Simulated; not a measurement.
## Ta5Si: start and end of a relaxation

The guess for Ta5Si was proposed by analogy with related compounds (P-3m1, No. 164). Its size is a guess.

POSCAR.start

```
Ta Si
1.0
     4.52000    0.00000    0.00000
    -2.26000    3.91443    0.00000
     0.00000    0.00000    5.50000
Ta Si
5 1
Direct
  0.00000 0.00000 0.50000
  0.66667 0.33333 0.66670
  0.66667 0.33333 0.16670
  0.33333 0.66667 0.33330
  0.33333 0.66667 0.83330
  0.00000 0.00000 0.00000
```

Computed with DFT PBE, scalar-relativistic, plane waves, PAW. Cutoff 420 eV, Gaussian smearing, Γ-centred meshes. Cell and atoms relax first on a coarse mesh, the cell is then made exact in the group found at 0.06 to 0.08 Å, and last on a converged mesh; the steps can't lower the symmetry of their start. No spin polarisation.

POSCAR.end

```
Ta Si
1.0
     4.63917    0.00000    0.00000
    -2.31958    4.01764    0.00000
     0.00000    0.00000    5.60015
Ta Si
5 1
Direct
  0.00000 0.00000 0.50000
  0.66667 0.33333 0.67530
  0.66667 0.33333 0.17396
  0.33333 0.66667 0.32470
  0.33333 0.66667 0.82604
  0.00000 0.00000 0.00000
```

The symmetry stays P-3m1 (No. 164). The volume per atom grows by 7.3 %, from 16.2 to 17.4 Å³. The shortest distance goes from 2.75 Å (Ta–Si and Ta–Ta) to 2.79 Å (Ta–Ta).

For Ta5Si, the volume per atom is 17.40 Å³, the density is 14.84 g/cm³ and the formation energy is −0.07 eV/atom. The gap on the 12×12×6 mesh of the 6-atom cell is 0 eV (a metal).

Formation energies are uncorrected and refer to the elements' standard structures at the same level.

The last run used Gaussian smearing of 0.10 eV. These runs have no spin–orbit coupling, which can matter for Ta. The cell is a metal run without spin; a magnetic state may lie lower. A structure relaxed within its symmetry needn't be a true minimum. Another cell of the same search, in P4/mmm, lies 132 meV/atom lower, so this cell isn't the stable form at this level.

Run times: 3 of the runs behind this (PBE cell relaxation; inputs of 6 atoms) took 8.6 to 72 s of wall time each, on one thread of Intel Xeon Platinum 8488C (Sapphire Rapids). Launch command: `dft run input.yaml --threads 1 --pin off --max-ram 2560MiB --backend cpu --events-out ev --progress --plain --runs-dir out`. The hosts were shared with other jobs. The program was a development build.
